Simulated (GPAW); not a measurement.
# Settings that the conductance of a Sb chain with one N atom in line needs, part 2 of 3

Wanted: a convergence study of zero-bias transport through a Sb chain with one N atom in line, with run times.

GPAW 26.7.0; GPAW LCAO, PAW setups; Landauer transmission from Green's functions with principal layers (ASE), zero bias.

So far, transmission at the Fermi level (one spin): step 2 (the reference run) 2.36; step 4 (k-points along the lead 14, n lead 3, period 8.25 Å) 2.37; step 6 (varying the density threshold: conv = 0.1) 2.36; step 7 (varying the density threshold: conv = 0.01) 2.36.

### 8. Density threshold: conv = 0.001

File run.py:

```python
import json
import numpy as np
from ase import Atoms
from ase.transport.calculators import TransportCalculator
from gpaw import GPAW, FermiDirac
from gpaw.lcao.tools import get_lcao_hamiltonian
from scipy.linalg import eigh

# The junction with lead layers at both ends, along the third cell vector
device = Atoms(
    ['Sb', 'Sb', 'Sb', 'Sb', 'N', 'Sb', 'Sb', 'Sb', 'Sb'],
    positions=[
        [4.50000, 4.50000, 1.37500],
        [4.50000, 4.50000, 4.12500],
        [4.50000, 4.50000, 6.87500],
        [4.50000, 4.50000, 9.62500],
        [4.50000, 4.50000, 11.57090],
        [4.50000, 4.50000, 13.51680],
        [4.50000, 4.50000, 16.26680],
        [4.50000, 4.50000, 19.01680],
        [4.50000, 4.50000, 21.76680]],
    cell=[[9.0, 0.0, 0.0], [0.0, 9.0, 0.0], [0.0, 0.0, 23.1418]],
    pbc=True)

# One principal layer of the lead: the first 2 atoms of the device
lead = Atoms(
    ['Sb', 'Sb'],
    positions=[
        [4.50000, 4.50000, 1.37500],
        [4.50000, 4.50000, 4.12500]],
    cell=[[9.0, 0.0, 0.0], [0.0, 9.0, 0.0], [0.0, 0.0, 5.5]],
    pbc=True)

settings = dict(mode='lcao', basis='dzp', xc='PBE', h=0.18,
                occupations=FermiDirac(0.1), maxiter=250,
                mixer=dict(beta=0.1, nmaxold=8, weight=100.0),
                convergence=dict(density=0.001))
energies = np.arange(-2, 2 + 1e-9, 0.05)
eta = 0.0001
n1, n2 = 1, 1
# k and -k transmit alike, so half of the mesh across the current serves
mesh = [(i, j) for i in range(n1) for j in range(n2) if (i, j) <= (-i % n1, -j % n2)]
weights = np.array([1 if (i, j) == (-i % n1, -j % n2) else 2 for i, j in mesh]) / (n1 * n2)

# [... helper functions left out ...]
fermi_lead = ground_state(lead, (1, 1, 20), 'lead.txt')
fermi_device = ground_state(device, (1, 1, 4), 'device.txt')
# [... loop over the mesh left out, but for ...]
        # Shift the lead onto the potential of the device's first layer
        shift = ((H[:, 0, 0] - H0[:, 0, 0]) / S0[0, 0]).real.mean()
# [...]
kT = 8.617333e-5 * 300
bias = [0.1, 0.2, 0.5, 1.0, 1.5, 2.0]
# [... integrals and printing left out ...]
```

Started as:

```
OMP_NUM_THREADS=1 OPENBLAS_NUM_THREADS=1 python run.py
```

What it wrote:

```text
basis functions: device 197, principal layer 46
Fermi level: lead -3.1688 eV, device -3.0880 eV; lead shifted by -0.0677 eV
largest coupling past the next layer 7.85e-05 eV, largest misfit of the first layer 0.041 eV
  E-E_F (eV)   T (one spin)  [channel counts left out]
    -2.000    5.0534e-01
    -1.950    5.0593e-01
    -1.900    5.0646e-01
[...]
1.950    5.0625e-01
     2.000    5.0431e-01
conductance at 300 K: 2.3626 G0 a cell; thermopower -0.408 uV/K
current from the zero-bias T(E) at 0.1 V: 18.305 uA
current from the zero-bias T(E) at 0.2 V: 36.607 uA
current from the zero-bias T(E) at 0.5 V: 91.471 uA
current from the zero-bias T(E) at 1.0 V: 182.49 uA
current from the zero-bias T(E) at 1.5 V: 272.15 uA
current from the zero-bias T(E) at 2.0 V: 359.36 uA
```

It took 27 s on 1 thread of Arm Neoverse V2, shared host; peak memory 1.1 GiB.

One spin. The transmission, zone mean by energy, zero at the Fermi level:

energy (eV), transmission, zone mean and a bar from the least value:
```
   -2.000       0.51 
   -1.800       0.51 
   -1.600       0.67 ##
   -1.400       1.46 ##############
   -1.200       1.78 ###################
   -1.000       1.93 #####################
   -0.800       2.07 #######################
   -0.600       2.19 #########################
   -0.400       2.28 ###########################
   -0.200       2.33 ###########################
    0.000       2.36 ############################
    0.200       2.39 ############################
    0.400       2.42 #############################
    0.600       2.45 #############################
    0.800       2.48 ##############################
    1.000       2.50 ##############################
    1.200       2.51 ##############################
    1.250       2.51 ##############################
    1.400       2.51 ##############################
    1.600       2.46 #############################
    1.800       2.13 ########################
    2.000       0.50
```

The conductance equals that of the base run to 0.2 %.

### 9. Varying the density threshold: conv = 1e-06

Edit run.py of step 8 so:

```diff
@@ -36,3 +36,3 @@
                 mixer=dict(beta=0.1, nmaxold=8, weight=100.0),
-                convergence=dict(density=0.001))
+                convergence=dict(density=1e-06))
 energies = np.arange(-2, 2 + 1e-9, 0.05)
```

What it wrote:

```text
basis functions: device 197, principal layer 46
Fermi level: lead -3.1684 eV, device -3.0865 eV; lead shifted by -0.0699 eV
largest coupling past the next layer 7.85e-05 eV, largest misfit of the first layer 0.042 eV
  E-E_F (eV)   T (one spin)  [channel counts left out]
    -2.000    5.0610e-01
    -1.950    5.0667e-01
    -1.900    5.0718e-01
[...]
1.950    5.0654e-01
     2.000    5.0431e-01
conductance at 300 K: 2.3641 G0 a cell; thermopower -0.4199 uV/K
current from the zero-bias T(E) at 0.1 V: 18.317 uA
current from the zero-bias T(E) at 0.2 V: 36.631 uA
current from the zero-bias T(E) at 0.5 V: 91.527 uA
current from the zero-bias T(E) at 1.0 V: 182.58 uA
current from the zero-bias T(E) at 1.5 V: 272.27 uA
current from the zero-bias T(E) at 2.0 V: 359.53 uA
```

Elapsed: 38 s, on 1 thread; peak memory 1.1 GiB.

The conductance equals that of the base run to 0.2 %.

### 10. Convergence in the density threshold

The runs and the base run on one axis.

This step: convergence of the conductance (GPAW 26.7.0).

The conductance stays at 2.36 G₀ for log10 of the density threshold from -6 to -1.

### 11. Broadening: eta = 1e-06

The broadening keeps the Green's functions finite; too large a value absorbs electrons where channels are open and leaks them where none are.

This step: GPAW LCAO, PAW setups; Landauer transmission from Green's functions with principal layers (ASE), zero bias (GPAW 26.7.0).

Edit run.py of step 9 so:

```diff
@@ -36,5 +36,5 @@
                 mixer=dict(beta=0.1, nmaxold=8, weight=100.0),
-                convergence=dict(density=1e-06))
+                convergence=dict(density=0.0001))
 energies = np.arange(-2, 2 + 1e-9, 0.05)
-eta = 0.0001
+eta = 1e-06
 n1, n2 = 1, 1
```

What it wrote:

```text
basis functions: device 197, principal layer 46
Fermi level: lead -3.1684 eV, device -3.0865 eV; lead shifted by -0.0699 eV
largest coupling past the next layer 7.85e-05 eV, largest misfit of the first layer 0.042 eV
  E-E_F (eV)   T (one spin)  [channel counts left out]
    -2.000    5.0629e-01
    -1.950    5.0686e-01
    -1.900    5.0738e-01
    -1.850    5.0785e-01
    -1.800    5.0829e-01
    -1.750    5.0870e-01
    -1.700    5.0908e-01
    -1.650    5.3228e-01
    -1.600    6.6874e-01
    -1.550    8.6685e-01
    -1.500    1.0911e+00
    -1.450    1.2982e+00
    -1.400    1.4643e+00
    -1.350    1.5869e+00
    -1.300    1.6748e+00
    -1.250    1.7386e+00
[...]
1.650    2.4253e+00
     1.700    2.3708e+00
     1.750    2.2789e+00
     1.800    2.1147e+00
     1.850    1.7939e+00
     1.900    1.0613e+00
     1.950    5.0671e-01
     2.000    5.0448e-01
conductance at 300 K: 2.366 G0 a cell; thermopower -0.419 uV/K
current from the zero-bias T(E) at 0.1 V: 18.332 uA
current from the zero-bias T(E) at 0.2 V: 36.661 uA
current from the zero-bias T(E) at 0.5 V: 91.602 uA
current from the zero-bias T(E) at 1.0 V: 182.74 uA
current from the zero-bias T(E) at 1.5 V: 272.49 uA
current from the zero-bias T(E) at 2.0 V: 359.83 uA
```

Run time: 31 s. Hardware: 1 thread; peak memory 1.1 GiB.

Numbers from this step:

| Property | Result |
| --- | --- |
| conductance | 2.366 G₀ |
| largest misfit of the first principal layer | 0.04220 eV |
| shift that aligns the lead | -0.06991 eV |
| transmission at the Fermi level (one spin) | 2.366 |

One spin. Transmission, zone mean against energy, zero at the Fermi level:

energy (eV), transmission, zone mean and a bar from the least value:
```
    -2.00       0.51 
    -1.85       0.51 
    -1.70       0.51 
    -1.60       0.67 ##
    -1.45       1.30 ############
    -1.30       1.67 #################
    -1.15       1.83 ####################
    -1.05       1.90 #####################
    -0.90       2.00 ######################
    -0.75       2.10 ########################
    -0.60       2.19 #########################
    -0.50       2.24 ##########################
    -0.35       2.30 ###########################
    -0.20       2.33 ###########################
    -0.05       2.36 ############################
     0.00       2.37 ############################
     0.05       2.37 ############################
     0.20       2.39 ############################
     0.35       2.41 ############################
     0.50       2.44 #############################
     0.60       2.45 #############################
     0.75       2.48 #############################
     0.90       2.50 ##############################
     1.05       2.51 ##############################
     1.15       2.51 ##############################
     1.25       2.52 ##############################
     1.30       2.52 ##############################
     1.45       2.50 ##############################
     1.60       2.46 #############################
     1.70       2.37 ############################
     1.85       1.79 ###################
     2.00       0.50
```

Not self-consistent under bias; the bias window is split evenly. Table of current through one cell, from the zero-bias transmission by bias:

| bias (V) | current through one cell, from the zero-bias transmission (μA) |
| --- | --- |
| 0.100 | 18.3 |
| 0.200 | 36.7 |
| 0.500 | 91.6 |
| 1.000 | 183 |
| 1.500 | 272 |
| 2.000 | 360 |

The conductance equals that of the base run to 0.2 %.

### 12. Varying the broadening: eta = 0.001

Edit run.py of step 11 so:

```diff
@@ -38,3 +38,3 @@
 energies = np.arange(-2, 2 + 1e-9, 0.05)
-eta = 1e-06
+eta = 0.001
 n1, n2 = 1, 1
```

What it wrote:

```text
basis functions: device 197, principal layer 46
Fermi level: lead -3.1684 eV, device -3.0865 eV; lead shifted by -0.0699 eV
largest coupling past the next layer 7.85e-05 eV, largest misfit of the first layer 0.042 eV
  E-E_F (eV)   T (one spin)  [channel counts left out]
    -2.000    5.0433e-01
    -1.950    5.0490e-01
    -1.900    5.0542e-01
    -1.850    5.0589e-01
    -1.800    5.0633e-01
    -1.750    5.0674e-01
    -1.700    5.0713e-01
    -1.650    5.2851e-01
    -1.600    6.6025e-01
    -1.550    8.5297e-01
    -1.500    1.0722e+00
    -1.450    1.2759e+00
    -1.400    1.4401e+00
    -1.350    1.5622e+00
    -1.300    1.6503e+00
    -1.250    1.7147e+00
[...]
1.650    2.3991e+00
     1.700    2.3436e+00
     1.750    2.2508e+00
     1.800    2.0861e+00
     1.850    1.7664e+00
     1.900    1.0426e+00
     1.950    5.0504e-01
     2.000    5.0458e-01
conductance at 300 K: 2.3465 G0 a cell; thermopower -0.4294 uV/K
current from the zero-bias T(E) at 0.1 V: 18.18 uA
current from the zero-bias T(E) at 0.2 V: 36.357 uA
current from the zero-bias T(E) at 0.5 V: 90.843 uA
current from the zero-bias T(E) at 1.0 V: 181.21 uA
current from the zero-bias T(E) at 1.5 V: 270.19 uA
current from the zero-bias T(E) at 2.0 V: 356.73 uA
```

Run time: 31 s. Hardware: 1 thread; peak memory 1.1 GiB.

This step gave:

| Quantity | Value |
| --- | --- |
| conductance | 2.346 G₀ |
| transmission at the Fermi level (one spin) | 2.347 |

One spin. The transmission, zone mean by energy, zero at the Fermi level:

| energy (eV) | transmission, zone mean |
| --- | --- |
| -2.00 | 0.504 |
| -1.90 | 0.505 |
| -1.80 | 0.506 |
| -1.70 | 0.507 |
| -1.55 | 0.853 |
| -1.45 | 1.28 |
| -1.35 | 1.56 |
| -1.25 | 1.71 |
| -1.15 | 1.80 |
| -1.05 | 1.88 |
| -0.90 | 1.98 |
| -0.80 | 2.05 |
| -0.70 | 2.11 |
| -0.60 | 2.17 |
| -0.50 | 2.22 |
| -0.40 | 2.26 |
| -0.25 | 2.30 |
| -0.15 | 2.32 |
| -0.05 | 2.34 |
| 0.00 | 2.35 |
| 0.05 | 2.35 |
| 0.15 | 2.37 |
| 0.25 | 2.38 |
| 0.40 | 2.40 |
| 0.50 | 2.42 |
| 0.60 | 2.43 |
| 0.70 | 2.45 |
| 0.80 | 2.46 |
| 0.90 | 2.48 |
| 1.05 | 2.49 |
| 1.15 | 2.49 |
| 1.20 | 2.49 |
| 1.25 | 2.49 |
| 1.35 | 2.49 |
| 1.45 | 2.48 |
| 1.55 | 2.46 |
| 1.70 | 2.34 |
| 1.80 | 2.09 |
| 1.90 | 1.04 |
| 2.00 | 0.505 |

Not self-consistent under bias; the bias window is split evenly. Current through one cell, from the zero-bias transmission against bias:

| bias (V) | current through one cell, from the zero-bias transmission (μA) |
| --- | --- |
| 0.100 | 18.2 |
| 0.200 | 36.4 |
| 0.500 | 90.8 |
| 1.000 | 181 |
| 1.500 | 270 |
| 2.000 | 357 |

The conductance, 2.35 G₀, lies 0.7 % below that of the base run.

### 13. Broadening: eta = 0.01

Edit run.py of step 12 so:

```diff
@@ -38,3 +38,3 @@
 energies = np.arange(-2, 2 + 1e-9, 0.05)
-eta = 0.001
+eta = 0.01
 n1, n2 = 1, 1
```

What it wrote:

```text
basis functions: device 197, principal layer 46
Fermi level: lead -3.1684 eV, device -3.0865 eV; lead shifted by -0.0699 eV
largest coupling past the next layer 7.85e-05 eV, largest misfit of the first layer 0.042 eV
  E-E_F (eV)   T (one spin)  [channel counts left out]
    -2.000    4.8693e-01
    -1.950    4.8752e-01
    -1.900    4.8807e-01
[...]
1.950    5.0257e-01
     2.000    5.3074e-01
conductance at 300 K: 2.1779 G0 a cell; thermopower -0.5214 uV/K
current from the zero-bias T(E) at 0.1 V: 16.874 uA
current from the zero-bias T(E) at 0.2 V: 33.744 uA
current from the zero-bias T(E) at 0.5 V: 84.298 uA
current from the zero-bias T(E) at 1.0 V: 168.05 uA
current from the zero-bias T(E) at 1.5 V: 250.33 uA
current from the zero-bias T(E) at 2.0 V: 330.06 uA
```

Wall time 31 s (1 thread); peak memory 1.1 GiB.

The conductance, 2.18 G₀, lies 7.9 % below that of the base run.

### 14. Broadening: eta = 0.05

Edit run.py of step 13 so:

```diff
@@ -38,3 +38,3 @@
 energies = np.arange(-2, 2 + 1e-9, 0.05)
-eta = 0.01
+eta = 0.05
 n1, n2 = 1, 1
```

What it wrote:

```text
basis functions: device 197, principal layer 46
Fermi level: lead -3.1684 eV, device -3.0865 eV; lead shifted by -0.0699 eV
largest coupling past the next layer 7.85e-05 eV, largest misfit of the first layer 0.042 eV
  E-E_F (eV)   T (one spin)  [channel counts left out]
    -2.000    4.1657e-01
    -1.950    4.1724e-01
    -1.900    4.1786e-01
[...]
1.950    5.2445e-01
     2.000    4.6875e-01
conductance at 300 K: 1.573 G0 a cell; thermopower -0.8949 uV/K
current from the zero-bias T(E) at 0.1 V: 12.187 uA
current from the zero-bias T(E) at 0.2 V: 24.369 uA
current from the zero-bias T(E) at 0.5 V: 60.836 uA
current from the zero-bias T(E) at 1.0 V: 121 uA
current from the zero-bias T(E) at 1.5 V: 179.6 uA
current from the zero-bias T(E) at 2.0 V: 235.62 uA
```

Run time: 31 s. Hardware: 1 thread; peak memory 1.1 GiB.

The conductance, 1.57 G₀, lies 33 % below that of the base run.

### 15. Convergence in the broadening

The runs and the base run on one axis.

This step: convergence of the conductance (GPAW 26.7.0).

The conductance by log10 of the broadening in eV:

| log10 of the broadening in eV | conductance (G₀) |
| --- | --- |
| -6.00 | 2.37 |
| -4.00 | 2.36 |
| -3.00 | 2.35 |
| -2.00 | 2.18 |
| -1.30 | 1.57 |

### 16. Varying the energy step: de = 0.2

The thermal integrals interpolate T(E), so the step must resolve what lies within a few kT of the Fermi level.

This step: GPAW LCAO, PAW setups; Landauer transmission from Green's functions with principal layers (ASE), zero bias (GPAW 26.7.0).

Edit run.py of step 14 so:

```diff
@@ -37,4 +37,4 @@
                 convergence=dict(density=0.0001))
-energies = np.arange(-2, 2 + 1e-9, 0.05)
-eta = 0.05
+energies = np.arange(-2, 2 + 1e-9, 0.2)
+eta = 0.0001
 n1, n2 = 1, 1
```

What it wrote:

```text
basis functions: device 197, principal layer 46
Fermi level: lead -3.1684 eV, device -3.0865 eV; lead shifted by -0.0699 eV
largest coupling past the next layer 7.85e-05 eV, largest misfit of the first layer 0.042 eV
  E-E_F (eV)   T (one spin)  [channel counts left out]
    -2.000    5.0610e-01
    -1.800    5.0810e-01
    -1.600    6.6789e-01
    -1.400    1.4618e+00
    -1.200    1.7850e+00
    -1.000    1.9286e+00
    -0.800    2.0668e+00
    -0.600    2.1921e+00
    -0.400    2.2808e+00
    -0.200    2.3328e+00
    -0.000    2.3643e+00
     0.200    2.3901e+00
     0.400    2.4191e+00
     0.600    2.4515e+00
     0.800    2.4818e+00
     1.000    2.5037e+00
     1.200    2.5134e+00
     1.400    2.5071e+00
     1.600    2.4565e+00
     1.800    2.1119e+00
     2.000    5.0431e-01
conductance at 300 K: 2.3637 G0 a cell; thermopower -0.4451 uV/K
current from the zero-bias T(E) at 0.1 V: 18.313 uA
current from the zero-bias T(E) at 0.2 V: 36.623 uA
current from the zero-bias T(E) at 0.5 V: 91.505 uA
current from the zero-bias T(E) at 1.0 V: 182.51 uA
current from the zero-bias T(E) at 1.5 V: 272.13 uA
current from the zero-bias T(E) at 2.0 V: 359.35 uA
```

It took 29 s on 1 thread; peak memory 1.1 GiB.

Numbers from this step:

```
conductance                                : 2.364 G₀
transmission at the Fermi level (one spin) : 2.364
```

One spin. The transmission, zone mean by energy, zero at the Fermi level:

| energy (eV) | transmission, zone mean |
| --- | --- |
| -2.00 | 0.506 |
| -1.80 | 0.508 |
| -1.60 | 0.668 |
| -1.40 | 1.46 |
| -1.20 | 1.78 |
| -1.00 | 1.93 |
| -0.80 | 2.07 |
| -0.60 | 2.19 |
| -0.40 | 2.28 |
| -0.20 | 2.33 |
| 0.00 | 2.36 |
| 0.20 | 2.39 |
| 0.40 | 2.42 |
| 0.60 | 2.45 |
| 0.80 | 2.48 |
| 1.00 | 2.50 |
| 1.20 | 2.51 |
| 1.40 | 2.51 |
| 1.60 | 2.46 |
| 1.80 | 2.11 |
| 2.00 | 0.504 |

Not self-consistent under bias; the bias window is split evenly. The current through one cell, from the zero-bias transmission by bias:

| bias (V) | current through one cell, from the zero-bias transmission (μA) |
| --- | --- |
| 0.100 | 18.3 |
| 0.200 | 36.6 |
| 0.500 | 91.5 |
| 1.000 | 183 |
| 1.500 | 272 |
| 2.000 | 359 |

The conductance equals that of the base run to 0.2 %.

### 17. Varying the energy step: de = 0.1

Edit run.py of step 16 so:

```diff
@@ -37,3 +37,3 @@
                 convergence=dict(density=0.0001))
-energies = np.arange(-2, 2 + 1e-9, 0.2)
+energies = np.arange(-2, 2 + 1e-9, 0.1)
 eta = 0.0001
```

What it wrote:

```text
basis functions: device 197, principal layer 46
Fermi level: lead -3.1684 eV, device -3.0865 eV; lead shifted by -0.0699 eV
largest coupling past the next layer 7.85e-05 eV, largest misfit of the first layer 0.042 eV
  E-E_F (eV)   T (one spin)  [channel counts left out]
    -2.000    5.0610e-01
    -1.900    5.0718e-01
    -1.800    5.0810e-01
    -1.700    5.0888e-01
    -1.600    6.6789e-01
    -1.500    1.0892e+00
    -1.400    1.4618e+00
    -1.300    1.6723e+00
    -1.200    1.7850e+00
    -1.100    1.8608e+00
    -1.000    1.9286e+00
    -0.900    1.9974e+00
    -0.800    2.0668e+00
    -0.700    2.1330e+00
    -0.600    2.1921e+00
    -0.500    2.2414e+00
[...]
1.300    2.5129e+00
     1.400    2.5071e+00
     1.500    2.4920e+00
     1.600    2.4565e+00
     1.700    2.3681e+00
     1.800    2.1119e+00
     1.900    1.0594e+00
     2.000    5.0431e-01
conductance at 300 K: 2.364 G0 a cell; thermopower -0.4236 uV/K
current from the zero-bias T(E) at 0.1 V: 18.316 uA
current from the zero-bias T(E) at 0.2 V: 36.629 uA
current from the zero-bias T(E) at 0.5 V: 91.522 uA
current from the zero-bias T(E) at 1.0 V: 182.57 uA
current from the zero-bias T(E) at 1.5 V: 272.24 uA
current from the zero-bias T(E) at 2.0 V: 359.49 uA
```

Wall time 30 s (1 thread); peak memory 1.1 GiB.

[end of part 2 of 3]

[Logs are printed without paths, hosts, clocks, repeated set-up lines and the standing remarks that a program may print on its own settings, such as how far it seeks lower states.]

[Hosts, paths, dates, database ids (printed as entryN), source tags and the programs' standing remarks are cut or masked in the printed files.]
